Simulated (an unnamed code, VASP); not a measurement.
**MoP in VASP and in the unnamed code**

```
Mo P
1.0
     0.00000    2.47578    2.47578
     2.47578    0.00000    2.47578
     2.47578    2.47578    0.00000
Mo P
1 1
Cartesian
  0.0000 0.0000 0.0000
  2.4758 2.4758 2.4758
```

Measurements of this composition are mostly on another form, of space group No. 187.

Alike in both runs: task single point; functional PBE; k mesh 12 × 12 × 12; occupations fermi-dirac, width 0.05 eV; no spin polarisation.

```csv
,VASP,unnamed code
version,VASP 6.6.1,unnamed code
potentials or method,"VASP PAW PBE potentials, release 64 (Mo_sv, P), cutoff 520 eV","all-electron LAPW, scalar-relativistic"
```

|  | VASP | unnamed code | unnamed code less VASP |
| --- | --- | --- | --- |
| pressure (GPa) | 0.1 | 0.0 | -0.07 |

The unnamed code ran all-electron here, so the differences hold the error of VASP's frozen core and of both bases.

Time and hardware:

|  | VASP | unnamed code |
| --- | --- | --- |
| wall time | not given | 15 s |
| run on | 1 core | 1 thread |
| processor | AMD EPYC 7R13 (Zen 3) | not recorded |
| launch command | `mpirun -np 1 vasp_std > vasp.out` | `dft run input.yaml --threads 1 --pin off --max-ram 2048MiB --backend cpu --events-out ev --progress --plain --runs-dir out` |

Each time is that of a single run on a shared host, so it is rough. A time includes anything else that the run computed. The unnamed code was a development build. These times show the scale of the cost.
